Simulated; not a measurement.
Relativistic treatment of CrN

```yaml
crystal:
  lattice:
    - [0.00000, 2.07311, 2.07311]
    - [2.07311, 0.00000, 2.07311]
    - [2.07311, 2.07311, 0.00000]
  atoms:
    - { symbol: Cr, position: [0.00000, 0.00000, 0.00000] }
    - { symbol: N, position: [0.50000, 0.50000, 0.50000] }
```

Atom numbers follow the list: Cr1, N2.

The structure comes from a relaxation in the same program, started in the rocksalt type, and has space group Fm-3m. Whether it is a known phase or the ground state wasn't checked.

The magnetic state is the one reached from the start moments; no search over orders was made, so it needn't be the ground state.

One fixed cell is solved with PBE by all-electron LAPW under different relativistic treatments. Pressure is positive in compression.

Sampling and basis: a Γ-centred 13×13×13 k mesh, Fermi–Dirac smearing of 0.08 eV, basis error target 1 meV/atom, spin-polarised from start moments Cr1 3 μB.

| setting | P (GPa) | lowest level at Γ above −25 eV, from the valence-band top or, without a gap, the Fermi level (eV) |
| --- | --- | --- |
| scalar-relativistic | 0.24 | -17.53 |
| non-relativistic | ? | ? |
| with spin–orbit coupling | 0.23 | -17.53 |

Problem. Give the missing entry: row "non-relativistic", column "lowest level at Γ above −25 eV, from the valence-band top or, without a gap, the Fermi level (eV)".

Solution. -17.39.

Problem. Fill in "P (GPa)" for the row "non-relativistic".

Solution. 1.87.

Run times: 3 timed runs behind this (inputs of 2 atoms) took 28 s to 5.3 min of wall time each, on one thread (processor not recorded). The program was a development build.
